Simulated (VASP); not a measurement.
# A VASP 6.6.1 single-point calculation on SrZrO$_{3}$

INCAR

```
GGA = PS
PREC = Accurate
LCHARG = .FALSE.
ISMEAR = 0
BMIX = 0.0001
IBRION = -1
ENCUT = 520
AMIX = 2
NELM = 97
IMIX = 1
LWAVE = .FALSE.
SIGMA = 0.01
ISIF = 2
NSW = 0
LREAL = .FALSE.
NBANDS = 28
LASPH = .TRUE.
EDIFF = 1E-7
```

KPOINTS

```
KPOINTS created by Atomic Simulation Environment
0
Gamma
6 6 6
0 0 0
```

POSCAR

```
Sr Zr O
 1.0000000000000000
     4.1476675935041571    0.0000000000000000    0.0000000000000000
     0.0000000000000000    4.1476675935041571    0.0000000000000000
     0.0000000000000000    0.0000000000000000    4.1476675935041571
 Sr  Zr  O
   1   1   3
Cartesian
 -0.0000000000000000  0.0000000000000000  0.0000000000000000
  2.0738337967520790  2.0738337967520790  2.0738337967520790
  2.0738337967520790  2.0738337967520790  0.0000000000000000
  2.0738337967520790  0.0000000000000000  2.0738337967520790
  0.0000000000000000  2.0738337967520790  2.0738337967520790
```

The recommended PBE PAW datasets give the neutral cell 40 valence electrons.

Command

```
mpirun -np 1 vasp_std
```

**Question.** How does this run end, and what does it give?

**Answer.** VASP stopped with an error.

OSZICAR

```
N       E                     dE             d eps       ncg     rms          rms(c)
DAV:   1     0.298453821371E+03    0.29845E+03   -0.22527E+04  1120   0.143E+03
DAV:   2    -0.299796293740E+02   -0.32843E+03   -0.31846E+03  1356   0.357E+02
DAV:   3    -0.494292712628E+02   -0.19450E+02   -0.19382E+02  1808   0.789E+01
DAV:   4    -0.498642979801E+02   -0.43503E+00   -0.43447E+00  1576   0.100E+01
DAV:   5    -0.498724431344E+02   -0.81452E-02   -0.81439E-02  1604   0.115E+00    0.316E+01
DAV:   6    -0.283682007122E+03   -0.23381E+03   -0.18602E+03  1460   0.198E+02    0.110E+02
DAV:   7    -0.462478010097E+04   -0.43411E+04   -0.36581E+04  2012   0.101E+03    0.270E+02
DAV:   8    -0.203090640013E+05   -0.15684E+05   -0.15005E+05  2132   0.197E+03    0.412E+03
DAV:   9    -0.490018761308E+05   -0.28693E+05   -0.27171E+05  2224   0.237E+03    0.821E+03
DAV:  10    -0.886793493501E+05   -0.39677E+05   -0.38580E+05  2128   0.331E+03    0.148E+04
DAV:  11    -0.142588573879E+06   -0.53909E+05   -0.51536E+05  2216   0.363E+03    0.215E+04
DAV:  12    -0.207841776676E+06   -0.65253E+05   -0.63860E+05  2088   0.497E+03    0.297E+04
```

Standard output (part)

```
POSCAR found type information on POSCAR SrZrO
 POSCAR found :  3 types and       5 ions
 LDA part: xc-table for (Slater+PW92), standard interpolation
 POSCAR, INCAR and KPOINTS ok, starting setup
 WAVECAR not read
 entering main loop
|     EEEEEEE  RRRRRR   RRRRRR   OOOOOOO  RRRRRR      ###     ###     ###     |
|     E        R     R  R     R  O     O  R     R     ###     ###     ###     |
|     E        R     R  R     R  O     O  R     R     ###     ###     ###     |
|     EEEEE    RRRRRR   RRRRRR   O     O  RRRRRR       #       #       #      |
|     E        R    R   R    R   O     O  R    R      ###     ###     ###     |
|     EEEEEEE  R     R  R     R  OOOOOOO  R     R     ###     ###     ###     |
|     ERROR FEXCP: supplied Exchange-correletion table                        |
|      is too small, maximal index : 4333                                     |
|       ---->  I REFUSE TO CONTINUE WITH THIS SICK JOB ... BYE!!! <----       |
```

The fault: mixing far too strong.

Timing: the VASP run behind this (5 atoms in its input) lasted 37 s of wall time on one MPI rank of Intel Xeon Platinum 8488C. The host was shared with other jobs.
